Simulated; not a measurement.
**HfCl₂: forces and stress of a distorted cell**

This is HfCl₂ placed on the sites of a rock-salt lattice with a pair of atoms on one site (a generated, not necessarily known, phase), then sheared and rattled.

PBE on LAPW, all electrons: scalar-relativistic, point nuclei. Occupations are Fermi–Dirac at 0.15 eV on a coarse k-mesh, 2×2×2 (half-step shift); the results hold for that mesh. In metals such a mesh can move stress, forces and moments by their own size. On this fcc-type cell the shift lowers the mesh's symmetry. No spin polarisation.

```xyz
3
Lattice="-3.6136 0.0222 3.4458 -0.2389 3.3412 3.2291 -3.5405 3.4848 0.0953" Properties=species:S:1:pos:R:3 pbc="T T T"
Hf   -5.1926    5.3543    5.0535
Cl   -8.3823    8.2499    7.8244
Cl   -9.7276    9.4340    9.0610
```

(1) What forces and pressure does this calculation give?

(2) What does r2SCAN by all-electron PAW datasets generated for the cell without frozen cores, scalar-relativistic, point nucleus give for this geometry?

(3) Now LDA (PW92) by all-electron full-potential LAPW, scalar-relativistic, point nucleus at the same geometry. How do the results move?

## Answers

(1) 
```
atom  Fx (eV/Å)  Fy (eV/Å)  Fz (eV/Å)
 Hf1     -0.140      0.289      0.408
 Cl2      4.481     -3.613     -4.112
 Cl3     -4.341      3.323      3.705
```

Stress tensor (GPa, compression positive):
```
  1.87 -13.34 -15.04
-13.34   1.10  13.16
-15.04  13.16   1.09
```

The all-electron free energy E − TS (its zero hangs on the relativistic scheme and nucleus) is -435419.918 eV, the pressure is 1.35 GPa and the largest force is 7.074 eV/Å.

(2) Relative to PBE, the pressure drops by 0.67 GPa to 0.68 GPa, and the forces move by 0.544 eV/Å (r.m.s. over the atoms).

```tsv
atom	Fx (eV/Å)	Fy (eV/Å)	Fz (eV/Å)
Hf1	-0.109	0.334	0.477
Cl2	4.894	-3.964	-4.529
Cl3	-4.786	3.630	4.052
```

(3) Relative to PBE, the pressure falls by 4.66 GPa to -3.31 GPa, and the forces move by 0.236 eV/Å (r.m.s. over the atoms).

Forces in eV/Å:
```
Hf1  -0.087  0.299  0.446
Cl2   4.256 -3.459 -4.006
Cl3  -4.169  3.160  3.559
```
